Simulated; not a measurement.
GeSnHH (chair-type functionalised monolayer) at its r2SCAN geometry, run in a plane-wave code at 4 levels of theory. Non-magnetic throughout. Whether this structure exists isn't addressed.

The LDA input:
```yaml
crystal:
  lattice:
    - [4.3404104771, 0.0, 0.0]
    - [-2.1702052386, 3.758905736, 0.0]
    - [0.0, 0.0, 31.866266664]
  atoms:
    - { symbol: Ge, position: [0.3333333333, 0.6666666667, 0.3260288939] }
    - { symbol: Sn, position: [0.6666666667, 0.3333333333, 0.3015786143] }
    - { symbol: H, position: [0.3333333333, 0.6666666667, 0.3742424401] }
    - { symbol: H, position: [0.6666666667, 0.3333333333, 0.2475747308] }
  periodic: [true, true, false]
kpoints:
  mp_grid: { grid: [12, 12, 1] }
  band_path:
    path: [[0.0, 0.0, 0.0], [0.5, 0.0, 0.0], [0.3333333333, 0.3333333333, 0.0]]
    npoints: 1
hamiltonian:
  xc: lda
scf:
  occupations: { method: fixed }
  n_extra_bands: 5
output:
  forces: true
  stress: true
  eigenvalues: true
```

Main results, then, where recorded, the levels near the gap in eV from the Fermi energy (columns number the bands from 0), one row a point of the path (Γ, M, K):
```
Crystal: 4 atoms, lattice volume = 519.904 Å³
Symmetry: 6 space group operations
Space group: P3m1 (ITA 156)
```
```
Basis set: ecut = 420 eV, 10217 PW (Γ)
k-points: 19 of 144 (time reversal used)
SCF 1 converged in 7 iterations: F = -10125.556588 eV  dr2 = 7.24e-8
Free energy (F): -10125.556588 eV
Fermi energy:    -5.063532 eV
--- Forces (eV/Å), atoms counted from 1 ---
  atom   1  Ge      0.00000      0.00000    -0.27252
  atom   2  Sn      0.00000      0.00000      0.17256
  atom   3  H       0.00000      0.00000      0.10748
  atom   4  H       0.00000      0.00000    -0.00710
--- 2D stress c σ (N/m, compression-positive) ---
       -0.848268       0.000000       0.000000
        0.000000      -0.848268       0.000000
        0.000000       0.000000       0.000000
  P = ½ c Tr σ = -0.8483 N/m
```
```tsv
band_11	band_12	band_13	band_14	band_15	band_16	band_17
-5.804	-2.227	0.000	0.000	0.644	3.797	3.811
-7.058	-3.333	-2.520	-1.381	1.697	3.536	4.412
-7.356	-2.974	-2.896	-2.614	3.974	4.162	4.187
```

The LDA gap is direct at Γ: 0.64 eV.

r2SCAN. Against the first input these blocks differ (the band path and keys that only write files left aside):
```yaml
hamiltonian:
  xc: r2scan
```

```
Basis set: ecut = 500 eV, 13083 PW (Γ)
k-points: 19 of 144 (time reversal used)
SCF 1 converged in 7 iterations: F = -10372.732622 eV  dr2 = 4.57e-8
Free energy (F): -10372.732622 eV
Fermi energy:    -5.074967 eV
--- Forces (eV/Å), atoms counted from 1 ---
  atom   1  Ge      0.00000      0.00000    -0.00320
  atom   2  Sn      0.00000      0.00000      0.00255
  atom   3  H       0.00000      0.00000      0.00286
  atom   4  H       0.00000      0.00000    -0.00221
--- 2D stress c σ (N/m, compression-positive) ---
        0.011620       0.000000       0.000000
        0.000000       0.011620       0.000000
        0.000000       0.000000       0.000000
  P = ½ c Tr σ = 0.0116 N/m
```
```tsv
band_11	band_12	band_13	band_14	band_15	band_16	band_17
-6.021	-2.480	0.000	0.000	1.057	4.105	4.105
-7.244	-3.568	-2.759	-1.451	2.052	4.028	4.835
-7.535	-3.233	-2.994	-2.837	4.492	4.681	4.682
```

r2SCAN gives a direct gap of 1.06 eV at Γ. The mean stress is close to zero (0.01 N/m).

HSE06. Against the first input these blocks differ (the band path and keys that only write files left aside):
```yaml
kpoints:
  mp_grid: { grid: [6, 6, 1] }
hamiltonian:
  xc: hse06
```

```
Basis set: ecut = 420 eV, 10217 PW (Γ)
k-points: 7 of 36 (time reversal used)
SCF 1 stopped early in 5 iterations: F = -10350.237785 eV  dr2 = 1.83e-6
Exchange kernel: α = 0.2500, screened, ω = 0.2079 Å⁻¹, Wigner–Seitz truncation, v(0) = 1046.8902 eV·Å³, q-mesh 6×6×1
SCF 2 stopped early in 8 iterations: F = -10355.359834 eV  dr2 = 2.29e-7
hybrid outer 1: dexx = +8.661e-3 eV, tail = 3.74e-5 eV
SCF 3 converged in 6 iterations: F = -10355.359967 eV  dr2 = 3.39e-10
hybrid outer 2: dexx = +5.575e-7 eV, tail = 1.78e-8 eV, Δε = 2.77e-3 eV, ΔF = 1.54e-3 eV/Å
Free energy (F): -10355.359967 eV
Fermi energy:    -5.258077 eV
--- Forces (eV/Å), atoms counted from 1 ---
  atom   1  Ge      0.00000      0.00000    -0.04295
  atom   2  Sn      0.00000      0.00000    -0.04205
  atom   3  H       0.00000      0.00000      0.06518
  atom   4  H       0.00000      0.00000      0.01996
--- 2D stress c σ (N/m, compression-positive) ---
        0.062661       0.000000       0.000000
        0.000000       0.062661       0.000000
        0.000000       0.000000       0.000000
  P = ½ c Tr σ = 0.0627 N/m
```
```tsv
band_11	band_12	band_13	band_14	band_15	band_16	band_17
-6.431	-2.712	0.000	0.000	1.423	4.377	4.577
-7.694	-3.812	-2.981	-1.507	2.411	4.320	5.158
-8.001	-3.473	-3.131	-3.051	4.785	5.034	5.048
```

HSE06 gives a direct gap of 1.42 eV at Γ. The mean stress, +0.1 N/m, is small, and the program warns that its thresholds are loose for a hybrid's stress.

HSE06+SOC. Against the first input these blocks differ (the band path and keys that only write files left aside):
```yaml
kpoints:
  mp_grid: { grid: [6, 6, 1] }
hamiltonian:
  xc: hse06
scf:
  occupations: { method: fermi_dirac, width: 0.02 }
  n_extra_bands: 10
magnetization:
  noncollinear: true
  spin_orbit: true
output:
  eigenvalues: true
```

```
Basis set: ecut = 420 eV, 10217 PW (Γ)
k-points: 7 of 36 (time reversal used)
SCF 1 stopped early in 7 iterations: F = -10352.487543 eV  dr2 = 9.18e-6
Exchange kernel: α = 0.2500, screened, ω = 0.2079 Å⁻¹, Wigner–Seitz truncation, v(0) = 1046.8902 eV·Å³, q-mesh 6×6×1
SCF 2 stopped early in 6 iterations: F = -10352.678457 eV  dr2 = 3.17e-6
hybrid outer 1: dexx = +8.666e-3 eV, tail = 4.51e-5 eV
SCF 3 converged in 3 iterations: F = -10352.678591 eV  dr2 = 9.52e-8
hybrid outer 2: dexx = +3.974e-7 eV, tail = 2.33e-7 eV, Δε = 3.19e-3 eV
Free energy (F): -10352.678591 eV
Fermi energy:    -4.462842 eV
```
```tsv
band_22	band_23	band_24	band_25	band_26	band_27	band_28	band_29	band_30	band_31	band_32	band_33	band_34	band_35
-7.224	-7.224	-3.515	-3.515	-0.960	-0.960	-0.632	-0.632	0.632	0.632	3.542	3.542	3.704	3.704
-8.481	-8.481	-4.611	-4.611	-3.785	-3.785	-2.297	-2.297	1.620	1.620	3.529	3.529	4.365	4.365
-8.795	-8.778	-4.303	-4.247	-4.066	-3.861	-3.857	-3.758	3.979	4.007	4.199	4.250	4.268	4.272
```

HSE06+SOC gives a direct gap of 1.26 eV at Γ.

The hybrids run on coarser meshes, which limits their stresses and small splittings of levels.

Totals of different functionals, or with and without spin-orbit coupling, can't be compared.

Only the levels marked +SOC include spin-orbit coupling.

Run times: 7 timed runs behind this (inputs of 4 atoms) took 6.3 s to 11 min of wall time each (median 15 s), on 4 threads of Intel Xeon Platinum 8375C (Ice Lake). Among them: LDA single point, 6.3 s; r2SCAN single point, 15 s; r2SCAN relaxation, 34 s; HSE06 single point, 2.5 min. Launch command: `dft run input.yaml --threads 4 --pin off --max-ram 5529MiB --backend cpu --events-out ev --progress --plain --runs-dir out`. This isn't a like-for-like benchmark. The hosts were shared, so the times are rough. The program was a development build.
